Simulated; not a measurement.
## Structure relaxation of Be3N

The calculation used DFT PBE, scalar-relativistic, plane waves, PAW. Cutoff 420 eV, Γ-centred k mesh, Gaussian smearing, no spin polarisation in the final step.

Be3N was placed on the Li3N structure type (P6/mmm, No. 191), with Be in place of Li, at a guessed volume.

```yaml
crystal:
  lattice:
    - [3.24357, 0.00000, 0.00000]
    - [-1.62179, 2.80902, 0.00000]
    - [0.00000, 0.00000, 3.42325]
  atoms:
    - { symbol: Be, position: [0.00000, 0.00000, 0.50000] }
    - { symbol: Be, position: [0.33333, 0.66667, 0.00000] }
    - { symbol: Be, position: [0.66667, 0.33333, 0.00000] }
    - { symbol: N, position: [0.00000, 0.00000, 0.00000] }
```

Cell and atoms relax at zero pressure; the relaxation can't lower the symmetry of the start. After a coarse first stage the cell is made exact in the group found at 0.06 Å.

Formation energies are uncorrected and refer to the elements' standard structures at the same level (N₂ as a molecule).

Task: Which crystal results?

Result: It keeps P6/mmm (No. 191). The result has the Li3N structure. Conventional cell: a = 3.701 Å, c = 3.164 Å. Be on Wyckoff site b (1 atom of the primitive cell) has 2 N at 1.58 Å; around Be on Wyckoff site c (2 atoms of the primitive cell) lie 3 N at 2.14 Å and 3 Be at 2.14 Å; around N lie 2 Be at 1.58 Å.

```cif
data_structure
_symmetry_space_group_name_H-M 'P6/mmm'
_symmetry_Int_Tables_number 191
_cell_length_a 3.7009
_cell_length_b 3.7009
_cell_length_c 3.1641
_cell_angle_alpha 90.000
_cell_angle_beta 90.000
_cell_angle_gamma 120.000
_cell_volume 37.53
loop_
_atom_site_label
_atom_site_type_symbol
_atom_site_symmetry_multiplicity
_atom_site_Wyckoff_symbol
_atom_site_fract_x
_atom_site_fract_y
_atom_site_fract_z
_atom_site_occupancy
Be1 Be 1 b 0.00000 0.00000 0.50000 1
Be2 Be 2 c 0.33333 0.66667 0.00000 1
N1 N 1 a 0.00000 0.00000 0.00000 1
```

Task: What are its volume, energy, density and gap?

Result: The volume per atom is 9.38 Å³. The density is 1.82 g/cm³. The energy over the elements is 0.58 eV/atom. The gap on the 12×12×14 mesh is 0 eV (a metal).

The final run used a 12×12×14 mesh on its 4-atom cell and 0.10 eV smearing. For metals, differences of a few meV/atom aren't resolved. A structure relaxed within its symmetry needn't be a true minimum.

Cost: 3 runs of about 0.32 core-minutes in all, on Intel Xeon Platinum 8488C (Sapphire Rapids) (shared hosts).